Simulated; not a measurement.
# Transmission past a defect: armchair SiC nanoribbon (N = 5, H edges), Stone-Wales bond rotation, part 3 of 4

What does the defect do to the conductance?

DFT PBE, plane waves, PAW; relaxation of a wire's period (the session's first sound run).

So far. Step 2 (Relaxation of atoms and period): The cell's length comes to 5.403 Å with spin left out. Step 3 (The wire at its relaxed period): At the computed energy nearest the Fermi level there are 0 channels a spin; the gap is 2.20 eV.

## 4. Relaxing the junction

This step: DFT PBE, plane waves, PAW; relaxation of a junction in a wire, ends held.

System of this step: armchair SiC nanoribbon (N = 5, H edges), Stone-Wales bond rotation. The cell holds 98 atoms: 35 Si, 35 C and 28 H. Cell: a = 15.660 Å, b = 7.000 Å, c = 37.820 Å, α = 90.0°, β = 90.0°, γ = 90.0°. Regions: held atoms, 56 atoms (20 Si, 20 C and 16 H); free atoms, 42 atoms (15 Si, 15 C and 12 H). Vacuum lies along a and b. The structure's axis is c.

42 atoms at the defect are free to relax, while 56 stay where the perfect wire has them, so that the ends still repeat as a lead. The cutoff is set under the files' recommended one to save time.

The input, input.yaml:

```yaml
crystal:
  lattice:
    - [15.66, 0.0, 0.0]
    - [0.0, 7.0, 0.0]
    - [0.0, 0.0, 37.8198915655]
  atoms:
    - { symbol: Si, position: [0.305839606, 0.5, 0.001096579] }
    - { symbol: Si, position: [0.500008111, 0.5, 0.000138006] }
    - { symbol: Si, position: [0.694176616, 0.5, 0.001096579] }
    - { symbol: C, position: [0.303635706, 0.5, 0.047238566] }
    - { symbol: C, position: [0.500008111, 0.5, 0.04753118] }
    - { symbol: C, position: [0.696380516, 0.5, 0.047238566] }
    - { symbol: H, position: [0.242224268, 0.5, 0.060856623] }
    - { symbol: H, position: [0.757791954, 0.5, 0.060856623] }
    - { symbol: Si, position: [0.400863003, 0.5, 0.071385105] }
    - { symbol: Si, position: [0.599153219, 0.5, 0.071385105] }
    - { symbol: C, position: [0.401598366, 0.5, 0.118851607] }
    - { symbol: C, position: [0.598417856, 0.5, 0.118851607] }
    - { symbol: H, position: [0.223021076, 0.5, 0.124462386] }
    - { symbol: H, position: [0.776995146, 0.5, 0.124462386] }
    - { symbol: Si, position: [0.305839606, 0.5, 0.143953722] }
    - { symbol: Si, position: [0.500008111, 0.5, 0.142995149] }
    - { symbol: Si, position: [0.694176616, 0.5, 0.143953722] }
    - { symbol: C, position: [0.303635706, 0.5, 0.190095709] }
    - { symbol: C, position: [0.500008111, 0.5, 0.190388323] }
    - { symbol: C, position: [0.696380516, 0.5, 0.190095709] }
    - { symbol: H, position: [0.242224268, 0.5, 0.203713765] }
    - { symbol: H, position: [0.757791954, 0.5, 0.203713765] }
    - { symbol: Si, position: [0.400863003, 0.5, 0.214242248] }
    - { symbol: Si, position: [0.599153219, 0.5, 0.214242248] }
    - { symbol: C, position: [0.401598366, 0.5, 0.26170875] }
    - { symbol: C, position: [0.598417856, 0.5, 0.26170875] }
    - { symbol: H, position: [0.223021076, 0.5, 0.267319529] }
    - { symbol: H, position: [0.776995146, 0.5, 0.267319529] }
    - { symbol: Si, position: [0.305839606, 0.5, 0.286810865] }
    - { symbol: Si, position: [0.500008111, 0.5, 0.285852292] }
[... 62 atom lines left out ...]
    - { symbol: Si, position: [0.400863003, 0.5, 0.928527962] }
    - { symbol: Si, position: [0.599153219, 0.5, 0.928527962] }
    - { symbol: C, position: [0.401598366, 0.5, 0.975994464] }
    - { symbol: C, position: [0.598417856, 0.5, 0.975994464] }
    - { symbol: H, position: [0.223021076, 0.5, 0.981605243] }
    - { symbol: H, position: [0.776995146, 0.5, 0.981605243] }
kpoints:
  mp_grid: { grid: [1, 1, 1] }
scf:
  occupations: { method: fermi_dirac, width: 0.1 }
hamiltonian:
  xc: pbe
relax:
  constraints:
    - { sites: [0, 1, 2, 3, 4, 5, 6, 7, 8, 9, 10, 11, 12, 13, 14, 15, 16, 17, 18, 19, 20, 21, 22, 23, 24, 25, 26, 27, 70, 71, 72, 73, 74, 75, 76, 77, 78, 79, 80, 81, 82, 83, 84, 85, 86, 87, 88, 89, 90, 91, 92, 93, 94, 95, 96, 97] }
  f_tol: 0.06
  max_steps: 35
basis:
  ecutwfc: "350 eV"
```

Command:

```
> dft run input.yaml --threads 4 --pin off --max-ram 16384MiB --backend cpu --events-out ev --progress --plain --runs-dir out
```

Numbers of over 12 decimals in the logs are rounded to 6 here.

Log:

```text
[...]
Crystal: 98 atoms, lattice volume = 4145.817 Å³
Basis set: ecut = 350 eV, 61673 PW (Γ), exchange–correlation on 192×90×480 points (8 copies of the dense FFT grid, shifted against one another)
Bands: 252, of which v1, the nominal top of the filled ones, is band 154 counted from 1 (153 counted from 0)
Symmetry: 2 space group operations
[...]
k-points: 1
[...]
SCF iter   1: F=—  HF=-31441.685114 eV  |F-HF|=—  |Δ(HF+E_count)|=         —  Δρ=3.35e-3  dr2=1.14e0  ethr=1.77e-3  ⟨swp⟩=9.0  Hψ=1556  notcnv=0  defer=37
[...]
SCF iter   7: F=-31441.637761 eV  HF=-31441.637760 eV  |F-HF|=8.51e-7  |Δ(HF+E_count)|=   3.81e-6  Δρ=2.59e-5  dr2=3.79e-5  ethr=2.92e-8  ⟨swp⟩=3.0  Hψ=841  notcnv=0
SCF 1 converged in 7 iterations: F = -31441.637761 eV  dr2 = 3.79e-5
[...]
relax step   1: F+E_penalty+E_count = -31441.63776131 eV  Δ(F+E_penalty+E_count) = +0.000e0 eV  max|allowed force component| = 9.408e0 eV/Å  Δτ_max = 0.0000 Å  (7 SCF iters, dr2 threshold 9.00e-5 eV, accepted)
[...]
SCF iter   7: F=-31444.872149 eV  HF=-31444.872156 eV  |F-HF|=6.42e-6  |Δ(HF+E_count)|=   6.18e-6  Δρ=3.48e-5  dr2=5.41e-5  ethr=3.25e-8  ⟨swp⟩=3.0  Hψ=867  notcnv=0
SCF 2 converged in 7 iterations: F = -31444.872149 eV  dr2 = 5.41e-5
[...]
relax step   2: F+E_penalty+E_count = -31444.87214929 eV  Δ(F+E_penalty+E_count) = -3.234e0 eV  max|allowed force component| = 3.664e0 eV/Å  Δτ_max = 0.1922 Å  (7 SCF iters, dr2 threshold 1.00e-4 eV, accepted)
[...]
SCF iter   7: F=-31446.895426 eV  HF=-31446.895416 eV  |F-HF|=9.92e-6  |Δ(HF+E_count)|=   9.86e-6  Δρ=4.31e-5  dr2=6.05e-5  ethr=3.25e-8  ⟨swp⟩=3.0  Hψ=827  notcnv=0
SCF 3 converged in 7 iterations: F = -31446.895426 eV  dr2 = 6.05e-5
[...]
relax step   3: F+E_penalty+E_count = -31446.89542587 eV  Δ(F+E_penalty+E_count) = -2.023e0 eV  max|allowed force component| = 1.135e0 eV/Å  Δτ_max = 0.1909 Å  (7 SCF iters, dr2 threshold 1.00e-4 eV, accepted)
[...]
relax step   4: F+E_penalty+E_count = -31447.52281966 eV  Δ(F+E_penalty+E_count) = -6.274e-1 eV  max|allowed force component| = 4.658e-1 eV/Å  Δτ_max = 0.1954 Å  (7 SCF iters, dr2 threshold 1.00e-4 eV, accepted)
[...]
relax step   5: F+E_penalty+E_count = -31447.81062050 eV  Δ(F+E_penalty+E_count) = -2.878e-1 eV  max|allowed force component| = 4.216e-1 eV/Å  Δτ_max = 0.1952 Å  (7 SCF iters, dr2 threshold 2.08e-5 eV, accepted)
[...]
relax step   6: F+E_penalty+E_count = -31447.87810501 eV  Δ(F+E_penalty+E_count) = -6.748e-2 eV  max|allowed force component| = 1.233e-1 eV/Å  Δτ_max = 0.2000 Å  (7 SCF iters, dr2 threshold 2.99e-5 eV, accepted)
SCF iter   1: F=—  HF=-31447.890751 eV  |F-HF|=—  |Δ(HF+E_count)|=         —  Δρ=1.04e-3  dr2=3.31e-2  ethr=9.04e-5  ⟨swp⟩=2.0  Hψ=495  notcnv=0  defer=55
[...]
SCF iter   9: F=-31447.883277 eV  HF=-31447.883277 eV  |F-HF|=5.61e-8  |Δ(HF+E_count)|=   2.36e-8  Δρ=1.04e-6  dr2=9.10e-8  ethr=3.25e-11  ⟨swp⟩=3.0  Hψ=692  notcnv=0
SCF 7 converged in 9 iterations: F = -31447.883277 eV  dr2 = 9.10e-8
[...]
relax step   7: F+E_penalty+E_count = -31447.88327663 eV  Δ(F+E_penalty+E_count) = -5.172e-3 eV  max|allowed force component| = 4.572e-2 eV/Å  Δτ_max = 0.0312 Å  (9 SCF iters, accepted)
SCF converged after 9 iterations
Free energy (F): -31447.883277 eV
[...]
Internal energy: -31447.853295 eV  (E = F + TS)
E sigma→0 (E₀):  -31447.868286 eV
Entropy (-TS):   -0.029981 eV (-0.306 meV/atom)
Fermi energy:    -1.180034 eV
[...]
--- Forces (eV/Å), atoms counted from 1 ---
  atom   1  Si    -0.00666896     0.00000000     0.03086580
  atom   2  Si    -0.00195929     0.00000000     0.03054865
  atom   3  Si     0.00733584    -0.00000000     0.03264754
  atom   4  C      0.02624379    -0.00000000    -0.04007526
  atom   5  C     -0.00000919     0.00000000    -0.03529545
  atom   6  C     -0.02567759     0.00000000    -0.04170322
  atom   7  H     -0.02888319    -0.00000000     0.01590309
  atom   8  H      0.02877009     0.00000000     0.01603315
  atom   9  Si     0.00556179    -0.00000000     0.04308627
  atom  10  Si    -0.00586531    -0.00000000     0.04564693
  atom  11  C      0.00702216    -0.00000000    -0.03705285
  atom  12  C     -0.01018066     0.00000000    -0.04008656
  atom  13  H     -0.01056740     0.00000000    -0.00766694
  atom  14  H      0.01036058    -0.00000000    -0.00913042
  atom  15  Si    -0.00397637     0.00000000     0.02881913
  atom  16  Si     0.00246256     0.00000000     0.03028829
  atom  17  Si     0.00789641     0.00000000     0.03310483
  atom  18  C      0.02401469     0.00000000    -0.02331237
  atom  19  C     -0.00389659     0.00000000    -0.03030718
  atom  20  C     -0.02672764     0.00000000    -0.03181181
  atom  21  H     -0.02995851     0.00000000     0.01702000
  atom  22  H      0.02869233     0.00000000     0.01978151
  atom  23  Si     0.04428702    -0.00000000     0.08347289
  atom  24  Si    -0.00801116     0.00000000     0.10082694
  atom  25  C      0.18842455     0.00000000     0.52337107
  atom  26  C     -0.03942227    -0.00000000     0.60778653
  atom  27  H      0.25090028    -0.00000000     0.31022447
  atom  28  H     -0.37540542    -0.00000000     0.45235910
  atom  29  Si    -0.00225582     0.00000000     0.00080929
  atom  30  Si     0.00339313    -0.00000000    -0.00841816
  atom  31  Si     0.01005599    -0.00000000     0.00481715
  atom  32  C      0.00049041    -0.00000000    -0.01064784
  atom  33  C     -0.00521890     0.00000000     0.00522432
  atom  34  C      0.00461876     0.00000000     0.00161718
  atom  35  H     -0.00003772    -0.00000000    -0.00311466
  atom  36  H     -0.00395762     0.00000000    -0.00534574
  atom  37  Si    -0.00497049    -0.00000000     0.00801487
  atom  38  Si     0.00798608    -0.00000000     0.00697406
  atom  39  C     -0.00591200     0.00000000     0.01549494
  atom  40  C      0.00119226     0.00000000     0.00591104
[...]
atom  87  Si     0.00803626     0.00000000     0.03753648
  atom  88  C      0.02963266    -0.00000000    -0.03868827
  atom  89  C      0.00527097    -0.00000000    -0.03626499
  atom  90  C     -0.02352626     0.00000000    -0.04478471
  atom  91  H     -0.02884720    -0.00000000     0.01550318
  atom  92  H      0.02897571     0.00000000     0.01567527
  atom  93  Si     0.00223554    -0.00000000     0.04324364
  atom  94  Si    -0.01032260     0.00000000     0.04712631
  atom  95  C      0.01004597    -0.00000000    -0.03795945
  atom  96  C     -0.00753336     0.00000000    -0.04108428
  atom  97  H     -0.01051656     0.00000000    -0.00957510
  atom  98  H      0.01061068    -0.00000000    -0.00986495
  max |Σ_I F_I| component: 4.05e-4 eV/Å
--- Relaxed structure (7 steps of the walk, 7 accepted, 0 SCFs on fresh bases) ---
  F+E_penalty+E_count = -31447.88327663 eV   max|allowed force component| = 4.572e-2 eV/Å
  atoms:
    - { symbol: Si, position: [0.305840, 0.5, 0.001096579] }
    - { symbol: Si, position: [0.500008, 0.5, 0.000138006] }
    - { symbol: Si, position: [0.694177, 0.5, 0.001096579] }
    - { symbol: C, position: [0.303636, 0.5, 0.047238566] }
    - { symbol: C, position: [0.500008, 0.5, 0.04753118] }
    - { symbol: C, position: [0.696381, 0.5, 0.047238566] }
    - { symbol: H, position: [0.242224, 0.5, 0.060856623] }
    - { symbol: H, position: [0.757792, 0.5, 0.060856623] }
    - { symbol: Si, position: [0.400863, 0.5, 0.071385105] }
    - { symbol: Si, position: [0.599153, 0.5, 0.071385105] }
    - { symbol: C, position: [0.401598, 0.5, 0.118852] }
    - { symbol: C, position: [0.598418, 0.5, 0.118852] }
    - { symbol: H, position: [0.223021, 0.5, 0.124462386] }
    - { symbol: H, position: [0.776995, 0.5, 0.124462386] }
    - { symbol: Si, position: [0.305840, 0.5, 0.143953722] }
    - { symbol: Si, position: [0.500008, 0.5, 0.142995149] }
    - { symbol: Si, position: [0.694177, 0.5, 0.143953722] }
    - { symbol: C, position: [0.303636, 0.5, 0.190095709] }
    - { symbol: C, position: [0.500008, 0.5, 0.190388323] }
    - { symbol: C, position: [0.696381, 0.5, 0.190095709] }
    - { symbol: H, position: [0.242224, 0.5, 0.203713765] }
    - { symbol: H, position: [0.757792, 0.5, 0.203713765] }
    - { symbol: Si, position: [0.400863, 0.5, 0.214242] }
    - { symbol: Si, position: [0.599153, 0.5, 0.214242] }
    - { symbol: C, position: [0.401598, 0.5, 0.26170875] }
    - { symbol: C, position: [0.598418, 0.5, 0.26170875] }
    - { symbol: H, position: [0.223021, 0.5, 0.267319529] }
    - { symbol: H, position: [0.776995, 0.5, 0.267319529] }
    - { symbol: Si, position: [0.306494, 0.5, 0.287585] }
    - { symbol: Si, position: [0.500186, 0.5, 0.286886] }
    - { symbol: Si, position: [0.693357, 0.5, 0.288091] }
    - { symbol: C, position: [0.306069, 0.5, 0.334133] }
    - { symbol: C, position: [0.500699, 0.5, 0.335062] }
    - { symbol: C, position: [0.693851, 0.5, 0.334892] }
    - { symbol: H, position: [0.243671, 0.5, 0.347045] }
    - { symbol: H, position: [0.756529, 0.5, 0.347674] }
    - { symbol: Si, position: [0.402405, 0.5, 0.359700] }
    - { symbol: Si, position: [0.597850, 0.5, 0.361051] }
    - { symbol: C, position: [0.401733, 0.5, 0.408184] }
    - { symbol: C, position: [0.594531, 0.5, 0.409855] }
    - { symbol: H, position: [0.222034, 0.5, 0.403853] }
    - { symbol: H, position: [0.772036, 0.5, 0.411724] }
    - { symbol: Si, position: [0.297910, 0.5, 0.427609] }
    - { symbol: Si, position: [0.496275, 0.5, 0.436416] }
    - { symbol: Si, position: [0.692962, 0.5, 0.433801] }
    - { symbol: C, position: [0.280024, 0.5, 0.473065] }
    - { symbol: C, position: [0.481679, 0.5, 0.485937] }
    - { symbol: C, position: [0.714843, 0.5, 0.479350] }
    - { symbol: H, position: [0.215446, 0.5, 0.483948] }
    - { symbol: H, position: [0.783904, 0.5, 0.484303] }
    - { symbol: Si, position: [0.370795, 0.5, 0.500834] }
    - { symbol: Si, position: [0.649371, 0.5, 0.518048] }
    - { symbol: C, position: [0.369139, 0.5, 0.548194] }
    - { symbol: C, position: [0.535757, 0.5, 0.518169] }
    - { symbol: H, position: [0.192700, 0.5, 0.561522] }
    - { symbol: H, position: [0.814852, 0.5, 0.564700] }
    - { symbol: Si, position: [0.280685, 0.5, 0.576797] }
    - { symbol: Si, position: [0.477454, 0.5, 0.563347] }
    - { symbol: Si, position: [0.720417, 0.5, 0.571059] }
    - { symbol: C, position: [0.295089, 0.5, 0.622399] }
    - { symbol: C, position: [0.495636, 0.5, 0.612812] }
    - { symbol: C, position: [0.693252, 0.5, 0.616172] }
    - { symbol: H, position: [0.239921, 0.5, 0.640036] }
    - { symbol: H, position: [0.750674, 0.5, 0.632827] }
    - { symbol: Si, position: [0.399286, 0.5, 0.641040] }
    - { symbol: Si, position: [0.593638, 0.5, 0.639376] }
    - { symbol: C, position: [0.402165, 0.5, 0.689395] }
    - { symbol: C, position: [0.597892, 0.5, 0.688365] }
    - { symbol: H, position: [0.222023, 0.5, 0.696677] }
    - { symbol: H, position: [0.777800, 0.5, 0.696365] }
    - { symbol: Si, position: [0.305840, 0.5, 0.715382294] }
    - { symbol: Si, position: [0.500008, 0.5, 0.71442372] }
    - { symbol: Si, position: [0.694177, 0.5, 0.715382294] }
    - { symbol: C, position: [0.303636, 0.5, 0.76152428] }
    - { symbol: C, position: [0.500008, 0.5, 0.761817] }
    - { symbol: C, position: [0.696381, 0.5, 0.76152428] }
    - { symbol: H, position: [0.242224, 0.5, 0.775142337] }
    - { symbol: H, position: [0.757792, 0.5, 0.775142337] }
    - { symbol: Si, position: [0.400863, 0.5, 0.785670819] }
    - { symbol: Si, position: [0.599153, 0.5, 0.785670819] }
    - { symbol: C, position: [0.401598, 0.5, 0.833137321] }
    - { symbol: C, position: [0.598418, 0.5, 0.833137321] }
    - { symbol: H, position: [0.223021, 0.5, 0.838748] }
    - { symbol: H, position: [0.776995, 0.5, 0.838748] }
    - { symbol: Si, position: [0.305840, 0.5, 0.858239437] }
    - { symbol: Si, position: [0.500008, 0.5, 0.857280863] }
    - { symbol: Si, position: [0.694177, 0.5, 0.858239437] }
    - { symbol: C, position: [0.303636, 0.5, 0.904381] }
    - { symbol: C, position: [0.500008, 0.5, 0.904674037] }
    - { symbol: C, position: [0.696381, 0.5, 0.904381] }
    - { symbol: H, position: [0.242224, 0.5, 0.91799948] }
    - { symbol: H, position: [0.757792, 0.5, 0.91799948] }
    - { symbol: Si, position: [0.400863, 0.5, 0.928528] }
    - { symbol: Si, position: [0.599153, 0.5, 0.928528] }
    - { symbol: C, position: [0.401598, 0.5, 0.975994464] }
    - { symbol: C, position: [0.598418, 0.5, 0.975994464] }
    - { symbol: H, position: [0.223021, 0.5, 0.981605] }
    - { symbol: H, position: [0.776995, 0.5, 0.981605] }
```

Run time: 93 s. Hardware: 4 threads of Arm Neoverse V2, shared host; peak memory 2.6 GiB.

The steps of the relaxation:

```csv
step,energy less that of the first step (eV),largest force component (eV/Å)
1,0.0000,9.4080
2,-3.2344,3.6638
3,-5.2577,1.1351
4,-5.8851,0.4658
5,-6.1729,0.4216
6,-6.2403,0.1233
7,-6.2455,0.0457
```

The run keeps the 2 symmetry operations that it works with, so distortions that break them were not tested.

The atoms that moved most (Å):

```csv
atom,dx,dy,dz,length
H56,0.593,0.000,0.441,0.739
H55,-0.475,0.000,0.321,0.573
C53,-0.508,0.000,0.029,0.509
Si51,-0.471,0.000,0.033,0.472
Si58,-0.353,0.000,-0.311,0.471
C47,-0.287,0.000,0.372,0.470
H49,-0.419,0.000,-0.207,0.468
H50,0.409,0.000,-0.194,0.453
```

Numbers from this step:

```yaml
energy_at_zero_smearing: -31447.8683 eV
```

The largest force component on a free atom ends at 0.046 eV/Å, under the limit of 0.06.  4 atoms of the wire itself, hydrogen apart, moved by over 0.45 Å, up to 0.51 Å.

(Continued in part 4 of 4.)

[Logs are printed without paths, hosts, clocks, repeated set-up lines and the standing remarks that a program may print on its own settings, such as how far it seeks lower states.]

[Hosts, paths, dates, database ids (printed as entryN), source tags and the programs' standing remarks are cut or masked in the printed files.]
